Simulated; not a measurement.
The calculation used an electronic-structure code, DFT PBE, scalar-relativistic, plane waves, PAW. Settings: cutoff 420 eV, Γ-centred meshes spaced at most about 0.3 Å⁻¹ (2π included), Gaussian smearing. No spin polarisation.

Each guess is relaxed in cell and atoms at zero pressure, on a coarse mesh first where it starts far from rest and then on a converged one. The steps can't lower the symmetry of the start, but it can rise. Energies are static (0 K, no zero-point motion).

Two unrelaxed guesses for Mg3Cd2S5:

A.

```
Mg Cd S
1.0
    -1.97239    1.97239   13.94693
     1.97239   -1.97239   13.94693
     1.97239    1.97239  -13.94693
Mg Cd S
3 2 5
Direct
  0.50000 0.50000 0.00000
  0.70000 0.70000 0.00000
  0.30000 0.30000 0.00000
  0.90000 0.90000 0.00000
  0.10000 0.10000 0.00000
  0.00000 0.00000 0.00000
  0.60000 0.60000 0.00000
  0.20000 0.20000 0.00000
  0.80000 0.80000 0.00000
  0.40000 0.40000 0.00000
```

B.

```
Mg Cd S
1.0
    -1.97239    1.97239   13.94693
     1.97239   -1.97239   13.94693
     1.97239    1.97239  -13.94693
Mg Cd S
3 2 5
Direct
  0.70000 0.70000 0.00000
  0.30000 0.30000 0.00000
  0.50000 0.50000 0.00000
  0.90000 0.90000 0.00000
  0.10000 0.10000 0.00000
  0.35000 0.85000 0.50000
  0.95000 0.45000 0.50000
  0.55000 0.05000 0.50000
  0.15000 0.65000 0.50000
  0.75000 0.25000 0.50000
```

Problem. Which guess leads to the lower structure, and by how much?

Solution. B ends lower, by 68 meV/atom. A: I4/mmm at 21.7 Å³/atom → I4/mmm at 19.2 Å³/atom; B: I-4m2 at 21.7 Å³/atom → I-4m2 at 24.2 Å³/atom. Counting S atoms around Cd and Mg (those within 1.25 times the shortest such distance or 1.15 times the sum of covalent radii, 1.27 where that leaves under three), the end of A has Mg 6, Cd 6 and the end of B has Mg 4, Cd 4. End of A. Conventional cell: a = 3.785 Å, c = 26.778 Å. Around Mg on a site of symmetry 4/mmm lie 6 S at 2.68–2.70 Å; Cd has 6 S at 2.68–2.71 Å; S on a site of symmetry 4/mmm is surrounded by 4 Mg at 2.68 Å and 2 Cd at 2.71 Å; 3 more sites not described. End of B. Conventional cell: a = 4.100 Å, c = 28.814 Å. Mg on a site of symmetry 2mm has 4 S at 2.47–2.48 Å; Cd is surrounded by 4 S at 2.56 Å; S on a site of symmetry 2mm is surrounded by 2 Mg at 2.47 Å and 2 Cd at 2.56 Å; 3 more sites not described.

Shaken at random and relaxed again, the end of A came back. Shaken at random and relaxed again, the end of B came back.
